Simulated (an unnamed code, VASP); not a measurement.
# MoS2: VASP beside the unnamed code

```
Mo S
1.0
     3.13481    0.00000    0.00000
    -1.56740    2.71482    0.00000
     0.00000    0.00000   21.76890
Mo S
1 2
Direct
  0.00000 0.00000 0.25768
  0.33333 0.66667 0.33162
  0.66667 0.33333 0.18375
```

Alike in both runs: task single point; functional PBE; dispersion D3(BJ); k mesh 9 × 9 × 1; occupations gaussian, width 0.1 eV; no spin polarisation.

```csv
,VASP,unnamed code
version,VASP 6.6.1,unnamed code
potentials or method,"VASP PAW PBE potentials, release 64 (Mo_sv, S)","scalar-relativistic, plane waves, PAW"
plane-wave cutoff (eV),520,420
valence electrons in the cell,26,26
```

|  | VASP | unnamed code | unnamed code less VASP |
| --- | --- | --- | --- |
| gap on the k mesh at the Fermi level (eV) | none | none | - |
| rms of the force components (eV/Å) | 0.019 | 0.014 | -0.0049 |
| work function, face that differs most (eV) | 5.13 | 5.15 | +0.021 |

Atom by atom the forces differ by 0.005 eV/Å (rms over components). A gap of «none» marks a metal or a gap that the smearing closes.

Run times:

|  | VASP | unnamed code |
| --- | --- | --- |
| wall time | not given | 2.5 s |
| run on | 1 core | 1 thread |
| processor | AMD EPYC 9R45 (Zen 5) | Intel Xeon Platinum 8124M (Skylake/Cascade Lake) |
| launch command | `mpirun -np 1 vasp_std > vasp.out` | `dft run input.yaml --threads 1 --pin off --max-ram 3072MiB --backend cpu --events-out ev --progress --plain --runs-dir out` |

Each run was timed once on a host shared with other jobs, which can slow it. A time includes anything else that the run computed. The unnamed code was a development build.
